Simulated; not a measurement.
input.yaml

```yaml
crystal:
  lattice:
    - [2.9711514206, 0.0, 0.0]
    - [-1.4855757103, 2.5730926088, 0.0]
    - [0.0, 0.0, 35.5117031448]
  atoms:
    - { symbol: Mo, position: [0.3333333333, 0.6666666667, 0.5166773615] }
    - { symbol: Mo, position: [0.6666666667, 0.3333333333, 0.4407534849] }
    - { symbol: "N", position: [0.0, 0.0, 0.4787154232] }
    - { symbol: Cl, position: [0.6666666667, 0.3333333333, 0.5681144529] }
    - { symbol: Cl, position: [0.3333333333, 0.6666666667, 0.3893163935] }
  periodic: [true, true, false]
basis:
  ecutwfc: 420
kpoints:
  mp_grid: { grid: [15, 15, 1] }
hamiltonian:
  xc: pbe
  dispersion: d3bj
scf:
  occupations: { method: gaussian, width: 0.1 }
output:
  forces: true
  stress: true
  eigenvalues: true
  write_density: true
  write_potential: true
  elf: true
  volumetric_format: npy
relax:
  adjacent_minimum: "off"
  f_tol: 0.005
  max_steps: 80
  cell: { stress_2d_tol: 0.02 }
```

Command:
```bash
dft run input.yaml --threads 2 --pin off --max-ram 6144MiB --backend cpu --events-out ev --progress --plain --runs-dir out
```

The calculation used DFT PBE+D3(BJ), scalar-relativistic, plane waves, PAW.

Abridged output:

```
Pseudopotentials: kind: paw
Pseudopotential: Mo, paw, valence charge 14, recommended cutoff 420 eV (normal)
Pseudopotential: N, paw, valence charge 5, recommended cutoff 420 eV (normal)
Pseudopotential: Cl, paw, valence charge 7, recommended cutoff 420 eV (normal)
Functional definition: PBE
Crystal: 5 atoms, lattice volume = 271.489 Å³
Basis set: ecut = 420 eV, 5183 PW (Γ), exchange–correlation on 40×40×480 points (8 copies of the dense FFT grid, shifted against one another)
Bands: 29, of which v1, the nominal top of the filled ones, is band 24 counted from 1 (23 counted from 0)
Symmetry: 12 space group operations
Space group: P-3m1 (ITA 164), of the structure as read, at distance tolerance 6.5e-5 Å
k-points: 27 of 225
Initial density: superposition of atomic densities (neutral atoms: chi_scale 0, normalization atom), corrected by the library's trained network
Initial wavefunctions: pseudopotential atomic-orbital guess
Functional: x = pbe(κ = 0.804, μ = 0.21951497), c = pbe(β = 0.06672455)
SCF iter   1: F=—  HF=-12458.043491 eV  |F-HF|=—  |Δ(HF+E_count)|=         —  Δρ=6.06e-3  dr2=2.77e-1  ethr=1.77e-3  ⟨swp⟩=13.6  Hψ=6024  notcnv=0
SCF iter   2: F=—  HF=-12458.019483 eV  |F-HF|=—  |Δ(HF+E_count)|=   2.40e-2  Δρ=2.87e-3  dr2=2.28e-2  ethr=5.89e-4  ⟨swp⟩=3.5  Hψ=1840  notcnv=0  defer=21
SCF iter   3: F=—  HF=-12458.016009 eV  |F-HF|=—  |Δ(HF+E_count)|=   3.47e-3  Δρ=1.05e-3  dr2=7.22e-3  ethr=4.85e-5  ⟨swp⟩=3.6  Hψ=1896  notcnv=0  defer=21
SCF iter   4: F=—  HF=-12458.014862 eV  |F-HF|=—  |Δ(HF+E_count)|=   1.15e-3  Δρ=5.02e-4  dr2=1.02e-3  ethr=1.54e-5  ⟨swp⟩=2.8  Hψ=1440  notcnv=0  defer=21
SCF iter   5: F=—  HF=-12458.014759 eV  |F-HF|=—  |Δ(HF+E_count)|=   1.04e-4  Δρ=1.09e-4  dr2=7.79e-5  ethr=2.17e-6  ⟨swp⟩=3.3  Hψ=1520  notcnv=0  defer=21
SCF iter   6: F=—  HF=-12458.014858 eV  |F-HF|=—  |Δ(HF+E_count)|=   9.92e-5  Δρ=2.29e-5  dr2=1.46e-6  ethr=1.66e-7  ⟨swp⟩=3.5  Hψ=1683  notcnv=0  defer=21
SCF iter   7: F=-12458.014859 eV  HF=-12458.014859 eV  |F-HF|=1.59e-7  |Δ(HF+E_count)|=   1.31e-6  Δρ=5.86e-6  dr2=6.05e-8  ethr=2.13e-10  ⟨swp⟩=23.4  Hψ=11147  notcnv=0
SCF iter   8: F=-12458.014859 eV  HF=-12458.014859 eV  |F-HF|=4.79e-8  |Δ(HF+E_count)|=   1.37e-7  Δρ=1.58e-6  dr2=3.04e-9  ethr=1.29e-10  ⟨swp⟩=12.0  Hψ=7597  notcnv=0
SCF iter   9: F=-12458.014859 eV  HF=-12458.014859 eV  |F-HF|=6.08e-9  |Δ(HF+E_count)|=   4.23e-8  Δρ=3.58e-7  dr2=1.70e-10  ethr=6.46e-12  ⟨swp⟩=11.3  Hψ=7281  notcnv=0
SCF 1 converged in 9 iterations: F = -12458.014859 eV  dr2 = 1.70e-10
relax step   1: F+E_penalty+E_count = -12458.01485930 eV  Δ(F+E_penalty+E_count) = +0.000e0 eV  max|allowed force component| = 2.677e-1 eV/Å  Δτ_max = 0.0000 Å  P = -0.607 N/m  Ω = 271.489 Å³  fix = [c, alpha, beta]  reactions: c +0.000 N/m (9 SCF iters, dr2 threshold 1.00e-7 eV, accepted)
Crystal: 5 atoms, lattice volume = 267.791 Å³
Basis set: ecut = 420 eV, 5135 PW (Γ), exchange–correlation on 40×40×480 points (8 copies of the dense FFT grid, shifted against one another)
Initial density: handed on by an earlier stage of this run
Initial wavefunctions: those handed on with the density
SCF iter   1: F=—  HF=-12458.026044 eV  |F-HF|=—  |Δ(HF+E_count)|=         —  Δρ=2.75e-3  dr2=9.35e-3  ethr=2.05e-5  ⟨swp⟩=4.3  Hψ=6537  notcnv=0
SCF iter   2: F=—  HF=-12458.026008 eV  |F-HF|=—  |Δ(HF+E_count)|=   3.62e-5  Δρ=1.00e-3  dr2=2.88e-3  ethr=1.99e-5  ⟨swp⟩=2.6  Hψ=1511  notcnv=0
SCF iter   3: F=—  HF=-12458.025444 eV  |F-HF|=—  |Δ(HF+E_count)|=   5.64e-4  Δρ=3.11e-4  dr2=3.27e-4  ethr=6.13e-6  ⟨swp⟩=3.3  Hψ=1741  notcnv=0
SCF iter   4: F=—  HF=-12458.025464 eV  |F-HF|=—  |Δ(HF+E_count)|=   2.04e-5  Δρ=8.02e-5  dr2=1.38e-5  ethr=6.97e-7  ⟨swp⟩=4.1  Hψ=1965  notcnv=0
SCF iter   5: F=—  HF=-12458.025462 eV  |F-HF|=—  |Δ(HF+E_count)|=   2.35e-6  Δρ=1.86e-5  dr2=7.09e-7  ethr=2.93e-8  ⟨swp⟩=3.4  Hψ=1825  notcnv=0
SCF iter   6: F=-12458.025463 eV  HF=-12458.025463 eV  |F-HF|=1.13e-8  |Δ(HF+E_count)|=   1.25e-6  Δρ=6.80e-6  dr2=1.55e-7  ethr=1.06e-9  ⟨swp⟩=22.4  Hψ=10342  notcnv=0
the search or the solves at the SCF's close seem to have found levels that the self-consistency loop had missed (the run counts 1). By its estimate they hold under 1e-12 electrons; where the run keeps them, the occupations were computed again with them
SCF 2 converged in 6 iterations: F = -12458.025463 eV  dr2 = 1.55e-7
relax step   2: F+E_penalty+E_count = -12458.02546309 eV  Δ(F+E_penalty+E_count) = -1.060e-2 eV  max|allowed force component| = 8.196e-2 eV/Å  Δτ_max = 0.0367 Å  P = +0.190 N/m  Ω = 267.791 Å³  energy of the carried Pulay correction = +8.622e-4 eV  fix = [c, alpha, beta]  reactions: c +0.000 N/m (6 SCF iters, dr2 threshold 5.00e-7 eV, accepted)
Crystal: 5 atoms, lattice volume = 268.253 Å³
SCF iter   1: F=—  HF=-12458.026001 eV  |F-HF|=—  |Δ(HF+E_count)|=         —  Δρ=4.02e-4  dr2=1.43e-3  ethr=3.04e-6  ⟨swp⟩=3.4  Hψ=5324  notcnv=0
SCF iter   2: F=—  HF=-12458.025838 eV  |F-HF|=—  |Δ(HF+E_count)|=   1.63e-4  Δρ=1.58e-4  dr2=9.30e-5  ethr=3.04e-6  ⟨swp⟩=2.1  Hψ=1111  notcnv=0
SCF iter   3: F=—  HF=-12458.025900 eV  |F-HF|=—  |Δ(HF+E_count)|=   6.17e-5  Δρ=7.85e-5  dr2=3.48e-5  ethr=1.98e-7  ⟨swp⟩=3.7  Hψ=1844  notcnv=0
SCF iter   4: F=—  HF=-12458.025894 eV  |F-HF|=—  |Δ(HF+E_count)|=   5.97e-6  Δρ=2.20e-5  dr2=2.10e-6  ethr=7.39e-8  ⟨swp⟩=2.6  Hψ=1311  notcnv=0
SCF iter   5: F=-12458.025894 eV  HF=-12458.025894 eV  |F-HF|=2.84e-8  |Δ(HF+E_count)|=   2.01e-7  Δρ=3.92e-6  dr2=9.82e-8  ethr=8.93e-10  ⟨swp⟩=21.6  Hψ=10285  notcnv=0
SCF 3 converged in 5 iterations: F = -12458.025894 eV  dr2 = 9.82e-8
relax step   3: F+E_penalty+E_count = -12458.02589395 eV  Δ(F+E_penalty+E_count) = -4.309e-4 eV  max|allowed force component| = 6.998e-3 eV/Å  Δτ_max = 0.0069 Å  P = -0.003 N/m  Ω = 268.253 Å³  energy of the carried Pulay correction = +7.538e-4 eV  fix = [c, alpha, beta]  reactions: c  0.000 N/m (5 SCF iters, dr2 threshold 4.20e-7 eV, accepted)
Crystal: 5 atoms, lattice volume = 268.227 Å³
SCF iter   1: F=—  HF=-12458.025837 eV  |F-HF|=—  |Δ(HF+E_count)|=         —  Δρ=3.82e-5  dr2=1.37e-5  ethr=2.97e-8  ⟨swp⟩=3.7  Hψ=5241  notcnv=0
SCF iter   2: F=—  HF=-12458.025810 eV  |F-HF|=—  |Δ(HF+E_count)|=   2.75e-5  Δρ=1.33e-5  dr2=6.66e-7  ethr=2.92e-8  ⟨swp⟩=2.2  Hψ=1080  notcnv=0
SCF iter   3: F=—  HF=-12458.025905 eV  |F-HF|=—  |Δ(HF+E_count)|=   9.60e-5  Δρ=6.20e-6  dr2=2.05e-7  ethr=1.42e-9  ⟨swp⟩=4.1  Hψ=2041  notcnv=0
SCF iter   4: F=—  HF=-12458.025905 eV  |F-HF|=—  |Δ(HF+E_count)|=   1.13e-8  Δρ=1.23e-6  dr2=4.46e-9  ethr=4.36e-10  ⟨swp⟩=3.2  Hψ=1516  notcnv=0
SCF iter   5: F=-12458.025906 eV  HF=-12458.025906 eV  |F-HF|=5.33e-9  |Δ(HF+E_count)|=   2.17e-8  Δρ=2.91e-7  dr2=3.23e-10  ethr=6.51e-12  ⟨swp⟩=15.2  Hψ=7984  notcnv=0
SCF 4 converged in 5 iterations: F = -12458.025906 eV  dr2 = 3.23e-10
relax step   4: F+E_penalty+E_count = -12458.02590552 eV  Δ(F+E_penalty+E_count) = -1.157e-5 eV  max|allowed force component| = 2.649e-4 eV/Å  Δτ_max = 0.0008 Å  P = -0.004 N/m  Ω = 268.227 Å³  energy of the carried Pulay correction = +7.598e-4 eV  fix = [c, alpha, beta]  reactions: c  0.000 N/m (5 SCF iters, dr2 threshold 3.06e-9 eV, accepted)
Initial wavefunctions: pseudopotential atomic-orbital guess (no wavefunctions were taken with the density)
SCF iter   1: F=—  HF=-12458.025104 eV  |F-HF|=—  |Δ(HF+E_count)|=         —  Δρ=2.12e-5  dr2=2.06e-7  ethr=8.38e-8  ⟨swp⟩=7.7  Hψ=10843  notcnv=0
SCF iter   2: F=—  HF=-12458.025184 eV  |F-HF|=—  |Δ(HF+E_count)|=   8.07e-5  Δρ=8.62e-6  dr2=2.01e-7  ethr=4.39e-10  ⟨swp⟩=4.2  Hψ=2196  notcnv=0
SCF iter   3: F=—  HF=-12458.025184 eV  |F-HF|=—  |Δ(HF+E_count)|=   2.69e-8  Δρ=1.83e-6  dr2=6.46e-9  ethr=4.27e-10  ⟨swp⟩=2.7  Hψ=1283  notcnv=0
SCF iter   4: F=—  HF=-12458.025184 eV  |F-HF|=—  |Δ(HF+E_count)|=   1.15e-8  Δρ=2.30e-7  dr2=9.91e-11  ethr=1.37e-11  ⟨swp⟩=3.7  Hψ=1873  notcnv=0
SCF iter   5: F=—  HF=-12458.025184 eV  |F-HF|=—  |Δ(HF+E_count)|=   1.98e-9  Δρ=6.35e-8  dr2=1.11e-11  ethr=1.00e-12  ⟨swp⟩=3.7  Hψ=1818  notcnv=0
SCF iter   6: F=-12458.025184 eV  HF=-12458.025184 eV  |F-HF|=8.73e-11  |Δ(HF+E_count)|=  2.55e-11  Δρ=1.74e-8  dr2=5.22e-13  ethr=1.00e-12  ⟨swp⟩=14.7  Hψ=6222  notcnv=0
SCF 5 converged in 6 iterations: F = -12458.025184 eV  dr2 = 5.22e-13
SCF converged after 6 iterations
Free energy (F): -12458.025184 eV
Harris-Foulkes:  -12458.025184 eV  (|F-HF|=8.73e-11)
Internal energy: -12458.010694 eV  (E = F + TS)
E sigma→0 (E₀):  -12458.017939 eV
Entropy (-TS):   -0.014490 eV (-2.898 meV/atom)
Fermi energy:    -4.253986 eV
--- Per-component energies (eV) ---
  E_band       = -1094.231218
  E_kinetic    = 1341.218551
  E_local      = -173205.867406  (includes V_loc(G=0)·N_el)
  E_nonlocal   = 389.352862
  E_hartree    = 85730.658595
  E_xc         = -642.395878
  E_vxc        = -780.226526  (∫ρ·V_xc dr)
  E_paw        = -7848.065845  (= ΣΔE_a)
  E_vpaw       = -300.026398  (= ΣTr[D̂ρ^β])
  E_aug_tail   = 0.000353  (compensation charges beyond the density's cutoff)
  E_ewald      = 81778.847222
  E_disp       = -1.759148  (pairwise vdW)
  E_smearing   = -0.014490  (= −TS)
--- Forces (eV/Å), atoms counted from 1 ---
  atom   1  Mo     0.00000000     0.00000000    -0.00025142
  atom   2  Mo     0.00000000     0.00000000     0.00025142
  atom   3  N      0.00000000     0.00000000     0.00000000
  atom   4  Cl     0.00000000     0.00000000    -0.00011043
  atom   5  Cl     0.00000000     0.00000000     0.00011043
--- 2D stress c σ (N/m, compression-positive) ---
       -0.019685       0.000000       0.000000
        0.000000      -0.019685       0.000000
        0.000000       0.000000       0.000000
  P = ½ c Tr σ = -0.0197 N/m
--- Band table (eV; the first three rows and the last of 27) ---
  k-point 0: bands = ["-66.2041", "-66.1805", "-40.5900", "-40.3341", "-39.8871", "-39.8871", "-39.8735", "-39.8735", "-22.5676", "-22.4524", "-20.4737", "-12.5358", "-11.1294", "-9.6850", "-9.3106", "-9.3106", "-7.5514", "-7.4291", "-7.4291", "-6.4433", "-6.4433", "-5.4941", "-5.4941", "-4.8516", "-4.5003", "-4.5003", "-3.7616", "-3.7616", "-1.0990"]
  k-point 1: bands = ["-66.1999", "-66.1768", "-40.5815", "-40.3308", "-39.9200", "-39.9055", "-39.8957", "-39.8796", "-22.5046", "-22.3984", "-20.4505", "-12.4229", "-11.1438", "-9.7586", "-9.3446", "-9.2888", "-7.6888", "-7.5264", "-7.4422", "-6.8371", "-6.6418", "-5.6005", "-5.3865", "-4.7907", "-4.5147", "-4.3916", "-3.7219", "-3.6744", "-1.3152"]
  k-point 2: bands = ["-66.1879", "-66.1662", "-40.5574", "-40.3218", "-40.0119", "-39.9947", "-39.9191", "-39.8973", "-22.3234", "-22.2418", "-20.3848", "-12.1083", "-11.1767", "-10.0110", "-9.4129", "-9.2494", "-8.2801", "-8.0493", "-7.5207", "-7.1203", "-6.9924", "-5.9515", "-5.1555", "-4.7715", "-4.6218", "-4.1416", "-3.6036", "-3.2342", "-1.6446"]
  k-point 26: bands = ["-66.0875", "-66.0875", "-40.4329", "-40.4074", "-40.4074", "-40.3562", "-40.2667", "-40.2667", "-20.6750", "-20.6750", "-19.7416", "-11.4819", "-11.4819", "-11.3449", "-11.3068", "-10.5207", "-10.5207", "-10.3543", "-9.8850", "-9.8850", "-5.3816", "-4.7024", "-4.5635", "-4.5635", "-3.3216", "-3.3216", "-2.2241", "-1.4384", "-1.4384"]
--- Relaxed structure (4 steps of the walk, 4 accepted, 1 SCFs on fresh bases) ---
  F+E_penalty+E_count = -12458.02518421 eV   max|allowed force component| = 2.514e-4 eV/Å   (the final SCF, on the basis selected at the relaxed cell)
  cell:  # Å, volume = 268.2275 Å³
    - [2.95325225, 0.0, -1.71860480e-128]
    - [-1.47662612, 2.55759147, 2.27910653e-127]
    - [-2.05410546e-127, 3.02684113e-126, 35.5117031448]
  atoms:
    - { symbol: Mo, position: [0.33333333, 0.66666666, 0.51754939] }
    - { symbol: Mo, position: [0.66666666, 0.33333333, 0.43988144] }
    - { symbol: N, position: [0.0, 0.0, 0.47871542] }
    - { symbol: Cl, position: [0.66666666, 0.33333333, 0.56897645] }
    - { symbol: Cl, position: [0.33333333, 0.66666666, 0.38845439] }
```

The relaxation met its thresholds.

Spin polarisation was left out, and a magnetic state may lie lower.